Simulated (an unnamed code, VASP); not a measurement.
# Si6H2S in two plane-wave programs, part 2 of 2

One calculation is typed for both programs; each brings its own data sets. How far apart do they land? Of the first pair: The structure shown is the start of the unnamed-code relaxation below; VASP solves that cell, so the two are compared at the walk's first step.

VASP 6.6.1 and the unnamed code.

So far. Step 4 (Differences): The forces differ by 16 meV/Å r.m.s., which is 4.3 % of the r.m.s. force of 0.375 eV/Å (both taken over all components). Where the cell holds vacuum, a pressure given here is an average over it and none of the material. Step 5 (unnamed code: relaxation, PBE): This is the run of step 2 again, met here at its other cell.

### Step 6. VASP: single point, PBE, relaxed atoms in a fixed cell, pair 2

Level of this step: PBE; plane waves and PAW (H, S, Si) (VASP).

The same cell, functional, mesh and smearing now go to VASP, with its own data sets.

INCAR

```
SYSTEM = Si6H2S
PREC = Accurate
ENCUT = 400
EDIFF = 1E-06
NELM = 120
ISMEAR = -1
SIGMA = 0.02
LREAL = Auto
ALGO = Normal
GGA = PE
NBANDS = 92
LORBIT = 11
LWAVE = .FALSE.
LCHARG = .FALSE.
ISIF = 2
LDIPOL = .TRUE.
IDIPOL = 3
DIPOL = 0.5 0.5 0.513
LVHAR = .TRUE.
LASPH = .TRUE.
GGA_COMPAT = .FALSE.
EFERMI = MIDGAP
NELMDL = -8
KPAR = 4
```

POSCAR

```
Si6H2S
1.0
    7.6791796437      0.0000000000      0.0000000000
    3.8395898218      6.6503646517      0.0000000000
    0.0000000000      0.0000000000     24.9237769138
H S Si
8 4 24
Direct
    0.0879364855      0.0844661748      0.7200835310
    0.5879364855      0.0844661748      0.7200835310
    0.0879364855      0.5844661748      0.7200835310
    0.5879364855      0.5844661748      0.7200835310
    0.0000000000      0.0000000000      0.2808563090
    0.5000000000      0.0000000000      0.2808563090
    0.0000000000      0.5000000000      0.2808563090
    0.5000000000      0.5000000000      0.2808563090
    0.9861921562      0.9842231417      0.7111140655
    0.4861921562      0.9842231417      0.7111140655
    0.9861921562      0.4842231417      0.7111140655
    0.4861921562      0.4842231417      0.7111140655
    0.9975964492      0.9973091997      0.6243156293
    0.4975964492      0.9973091997      0.6243156293
    0.9975964492      0.4973091997      0.6243156293
    0.4975964492      0.4973091997      0.6243156293
    0.8310306132      0.3308168077      0.5926124789
    0.3310306132      0.3308168077      0.5926124789
    0.8310306132      0.8308168077      0.5926124789
    0.3310306132      0.8308168077      0.5926124789
    0.8336892274      0.3331389542      0.4976783778
    0.3336892274      0.3331389542      0.4976783778
    0.8336892274      0.8331389542      0.4976783778
    0.3336892274      0.8331389542      0.4976783778
    0.1670090986      0.1665011330      0.4656126680
    0.6670090986      0.1665011330      0.4656126680
    0.1670090986      0.6665011330      0.4656126680
    0.6670090986      0.6665011330      0.4656126680
    0.1666666670      0.1666666670      0.3708809070
    0.6666666670      0.1666666670      0.3708809070
    0.1666666670      0.6666666670      0.3708809070
    0.6666666670      0.6666666670      0.3708809070
    0.0000000000      0.0000000000      0.3394349110
    0.5000000000      0.0000000000      0.3394349110
    0.0000000000      0.5000000000      0.3394349110
    0.5000000000      0.5000000000      0.3394349110
```

KPOINTS

```
Automatic mesh
0
Gamma
3 3 1
0 0 0
```

Potentials, in the order of the species: H, S and Si (PBE family, release 64).

Launch:

```
> mpirun -np 4 vasp_std
```

What it wrote:

```text
[... set-up lines as in an earlier step ...]
 entering main loop
       N       E                     dE             d eps       ncg     rms          rms(c)
DAV:   1     0.562422535622E+03    0.56242E+03   -0.38355E+04   920   0.862E+02
DAV:   2    -0.105751464014E+03   -0.66817E+03   -0.63724E+03  1232   0.181E+02
DAV:   3    -0.176595352300E+03   -0.70844E+02   -0.69554E+02  1088   0.577E+01
DAV:   4    -0.179732529408E+03   -0.31372E+01   -0.31210E+01  1280   0.137E+01
[...]
DAV:  26    -0.175360212883E+03   -0.23900E-03   -0.20679E-05  1112   0.111E-02    0.278E-02
DAV:  27    -0.175360239953E+03   -0.27070E-04   -0.47423E-06  1048   0.699E-03    0.901E-03
DAV:  28    -0.175360240621E+03   -0.66808E-06   -0.18029E-06   864   0.307E-03
   1 F= -.17536024E+03 E0= -.17536024E+03  d E =-.199849E-09
```

Parts of OUTCAR (step 6):

```text
  Total        6.1986620      7.3442505      3.3015735     -1.0072600      0.0619201     -0.0193226
  in kB        7.8025111      9.2445105      4.1558265     -1.2678797      0.0779414     -0.0243221
  external PRESSURE =       7.0676160 kB  Pullay stress =       0.0000000 kB

 POSITION                                       TOTAL-FORCE (eV/Angst)
 -----------------------------------------------------------------------------------
      0.99960      0.56173     17.94720        -0.042996     -0.022085     -0.008619
      4.83919      0.56173     17.94720        -0.042996     -0.022085     -0.008619
      2.91939      3.88691     17.94720        -0.042996     -0.022085     -0.008619
      6.75898      3.88691     17.94720        -0.042996     -0.022085     -0.008619
      0.00000      0.00000      7.00000         0.000086     -0.000493     -0.768857
      3.83959      0.00000      7.00000         0.000086     -0.000493     -0.768857
      1.91979      3.32518      7.00000         0.000086     -0.000493     -0.768857
      5.75938      3.32518      7.00000         0.000086     -0.000493     -0.768857
     11.35216      6.54544     17.72365         0.045513      0.027052     -0.018721
      7.51257      6.54544     17.72365         0.045513      0.027052     -0.018721
      9.43236      3.22026     17.72365         0.045513      0.027052     -0.018721
      5.59278      3.22026     17.72365         0.045513      0.027052     -0.018721
     11.48998      6.63247     15.56030        -0.002895     -0.003099      0.021596
      7.65039      6.63247     15.56030        -0.002895     -0.003099      0.021596
[...]
-----------------------------------------------------------------------------------
    total drift:                                0.005352     -0.003561      0.001425

  FREE ENERGIE OF THE ION-ELECTRON SYSTEM (eV)
  ---------------------------------------------------
  free  energy   TOTEN  =      -175.3602406209 eV

  energy  without entropy=     -175.3602406207  energy(sigma->0) =     -175.36024062

[... 2 parts as in an earlier step ...]

[... 1 further part left out ...]
[key lines of the parts left out:]
E-fermi :   0.4539
```

### Step 7. Differences

The two programs side by side:

```
              quantity  unnamed  VASP  difference
gap on the k mesh (eV)   0.840  0.847      -0.007
```

Forces on 10 of the 36 atoms, those with the largest forces and the largest differences (eV/Å; atoms numbered as in POSCAR):

```
atom        unnamed x, y, z          VASP x, y, z
  H6  0.000, -0.001, -0.776  0.000, 0.000, -0.769
  H7  0.000, -0.001, -0.776  0.000, 0.000, -0.769
  H8  0.000, -0.001, -0.776  0.000, 0.000, -0.769
 S10   0.000, 0.001, -0.002  0.046, 0.027, -0.019
 S11   0.000, 0.001, -0.002  0.046, 0.027, -0.019
 S12   0.000, 0.001, -0.002  0.046, 0.027, -0.019
Si33    0.000, 0.001, 0.852   0.000, 0.001, 0.849
Si34    0.000, 0.001, 0.852   0.000, 0.001, 0.849
Si35    0.000, 0.001, 0.852   0.000, 0.001, 0.849
Si36    0.000, 0.001, 0.852   0.000, 0.001, 0.849
```

The forces differ by 15 meV/Å r.m.s., which is 6.7 % of the r.m.s. force of 0.221 eV/Å (both taken over all components). A gap on the mesh is an upper bound, since the band edges may lie between its points. Where the cell holds vacuum, a pressure given here is an average over it and none of the material.

### Step 8. Summary of results

```
r.m.s. force difference (single point, PBE, start cell, pair 1)                    : 4.3 % of the r.m.s. force
r.m.s. force difference (single point, PBE, relaxed atoms in a fixed cell, pair 2) : 6.7 % of the r.m.s. force
```

In words: The r.m.s. force difference is 6.7 % of the r.m.s. force (single point, PBE, relaxed atoms in a fixed cell, pair 2), beyond the 3 % picked in this series as the mark of a large difference. What causes the difference of the single point, PBE, start cell, pair 1 pair stays open here. What causes the difference of the single point, PBE, relaxed atoms in a fixed cell, pair 2 pair stays open here. How closely two codes agree says nothing of how well the functional describes the real material.

[Lines on the potential files, build, host, timing and source positions are cut from VASP's logs without a mark.]

[Logs are printed without paths, hosts, clocks, repeated set-up lines and the standing remarks that a program may print on its own settings, such as how far it seeks lower states.]

[Hosts, paths, dates, database ids (printed as entryN), source tags and the programs' standing remarks are cut or masked in the printed files.]

[VASP runs that did not converge can be left out without a line of their own.]
